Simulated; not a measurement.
# ScBr₂: rattling a relaxed structure

The structure comes from a generated guess, relaxed at this level; another structure or a mixture of phases may lie lower.

Theory: DFT PBE, scalar-relativistic, plane waves, PAW. Plane waves to 420 eV, a k mesh through Γ of 10×6×1 on the computed 6-atom cell and Gaussian smearing (0.10 eV); no spin polarisation.

The cell below (6 atoms, layer group pmma (No. 41)) is relaxed within its symmetry. Only a and b repeat, and vacuum parts the sheet from its images along c.

```
Sc Br
1.0
     3.96847    0.00000    0.00000
     0.00000    6.30411    0.00000
     0.00000    0.00000   32.28295
Sc Br
2 4
Direct
  0.00000 0.00000 0.29427
  0.00000 0.50000 0.29427
  0.00000 0.75000 0.22809
  0.50000 0.75000 0.33220
  0.00000 0.25000 0.36046
  0.50000 0.25000 0.25634
```

For the test a repeat of it with 12 atoms (edges 7.94, 6.30 Å) was strained at random (σ = 1.5 % a component), the atoms were moved at random (σ = 0.15 Å), and all was relaxed again on a coarse 4×4×1 mesh (in the run’s order of axes) with 0.20 eV smearing, with no symmetry imposed.

Q: Is the structure stable against such a distortion?

A: It returns, within 1 meV/atom of the unmoved cell on that mesh and with the same symmetry when read at 0.1 Å. No instability shows in this cell; modes of other wave vectors, which need another repeat, aren't tested.

Wall times, where recorded: PBE single point (12 atoms), 16 s; PBE cell relaxation (2 runs, 6 to 12 atoms), 40 s to 3.1 min each. They ran on 4 threads of Arm Neoverse V1. Launch command: `dft run input.yaml --threads 4 --pin off --max-ram 8192MiB --backend cpu --events-out ev --progress --plain --runs-dir out`. The times give a sense of scale, and aren't a controlled comparison. The hosts were shared, and the program was a development build.
